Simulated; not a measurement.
**Energy ranking of Sc7W structures**

These are results of DFT PBE, scalar-relativistic, plane waves, PAW, not measurements. Settings: cutoff 420 eV, Γ-centred meshes spaced at most about 0.3 Å⁻¹, and about 0.25 Å⁻¹ or finer for metals (2π included), Gaussian smearing. Spin is collinear in cells that carry moments; the others ran without spin or lost their moments.

The zero of energy is the elements' standard structures at the same level; no fitted shifts are applied.

All energies are static (0 K, no zero-point motion). The comparison covers the computed candidates alone. Spin–orbit coupling, which can matter for W, is left out. Another magnetic order may lie lower.

Invented guesses were relaxed alike, and ends that match in structure, energy and magnetic state were merged. ΔE counts from the first row. Coordination counts all near atoms (those within 1.25 times the shortest distance at each site; a plus sign parts nearer from farther groups; a slash parts the counts of unlike sites). The ends were matched against large subsets of the Crystallography Open Database and the Materials Project, so a missing match doesn't prove that a structure is unreported.

| # | reached from | type and space group | atoms | Å³/atom | coordination | ΔE (meV/atom) | gap on mesh (eV) | moments | in databases |
| --- | --- | --- | --- | --- | --- | --- | --- | --- | --- |
| 1 | a cell proposed by chemical analogy | P-3m1 (No. 164) | 16 | 23.4 | Sc 12/3+9, W 3+3 | 0 | 0.00 | opposed, 0.3 μB | no match |
| 2 | CaMg7 type (P-6m2) | P-6m2 (No. 187) | 8 | 22.5 | Sc 12, W 12 | 19 | 0.00 | none | no match |
| 3 | a cell proposed by chemical analogy | P-6m2 (No. 187) | 8 | 22.9 | Sc 12, W 12 | 57 | 0.00 | parallel, 0.3 μB | no match |
| 4 | a cell proposed by chemical analogy | Fm-3m (No. 225) | 8 | 22.3 | Sc 12, W 12 | 77 | 0.00 | none | no match |
| 5 | random cell | Im-3m (No. 229) | 8 | 22.4 | Sc 8+6, W 8+6 | 153 | 0.00 | none | no match |

The lowest: Space group P-3m1 (No. 164), trigonal, a = 3.268 Å, c = 40.535 Å. Sc on its first site has 3 W at 2.95 Å and 9 Sc at 3.27–3.30 Å; Sc on its second site is surrounded by 12 Sc at 3.22–3.27 Å; around Sc on its third site lie 12 Sc at 3.22–3.27 Å; Sc on its fourth site has 12 Sc at 3.24–3.30 Å; W is surrounded by 3 W at 2.59 Å, 3 Sc at 2.95 Å and 6 W at 3.27 Å; 3 more sites not described. Its energy over the elements is +0.11 eV/atom. The separate elements lie lower, so it is unstable against them. An observed structure of this formula, if there is one, may be missing.

```cif
data_structure
_symmetry_space_group_name_H-M 'P 1'
_symmetry_Int_Tables_number 1
_cell_length_a 3.2685
_cell_length_b 3.2685
_cell_length_c 40.5350
_cell_angle_alpha 90.000
_cell_angle_beta 90.000
_cell_angle_gamma 120.000
_cell_volume 375.02
loop_
_atom_site_label
_atom_site_type_symbol
_atom_site_fract_x
_atom_site_fract_y
_atom_site_fract_z
_atom_site_occupancy
Sc1 Sc 0.33333 0.66667 0.92214 1
Sc2 Sc 0.66667 0.33333 0.33883 1
Sc3 Sc 0.66667 0.33333 0.07786 1
Sc4 Sc 0.33333 0.66667 0.40326 1
Sc5 Sc 0.66667 0.33333 0.59674 1
Sc6 Sc 0.33333 0.66667 0.66117 1
Sc7 Sc 0.66667 0.33333 0.85539 1
Sc8 Sc 0.33333 0.66667 0.79033 1
Sc9 Sc 0.66667 0.33333 0.72561 1
Sc10 Sc 0.33333 0.66667 0.27440 1
Sc11 Sc 0.33333 0.66667 0.14461 1
Sc12 Sc 0.66667 0.33333 0.20968 1
Sc13 Sc 0.33333 0.66667 0.53228 1
Sc14 Sc 0.66667 0.33333 0.46772 1
W1 W 0.33333 0.66667 0.02186 1
W2 W 0.66667 0.33333 0.97814 1
```

The second: Space group P-6m2 (No. 187), hexagonal, a = 6.448 Å, c = 4.990 Å. Sc on a site of symmetry mm2 is surrounded by 10 Sc at 3.12–3.26 Å and 2 W at 3.22 Å; Sc on a second site of symmetry mm2 has 2 W at 3.06 Å and 10 Sc at 3.08–3.37 Å; Sc on a site of symmetry -6m2 has 12 Sc at 3.12–3.23 Å; W has 12 Sc at 3.06–3.22 Å. Counting all near atoms, the first has Sc 12/3+9, W 3+3 and the second has Sc 12, W 12. Cells relaxed within their symmetry can be saddle points. Some types were kept out of the candidates beforehand, so the set may lack a known form.
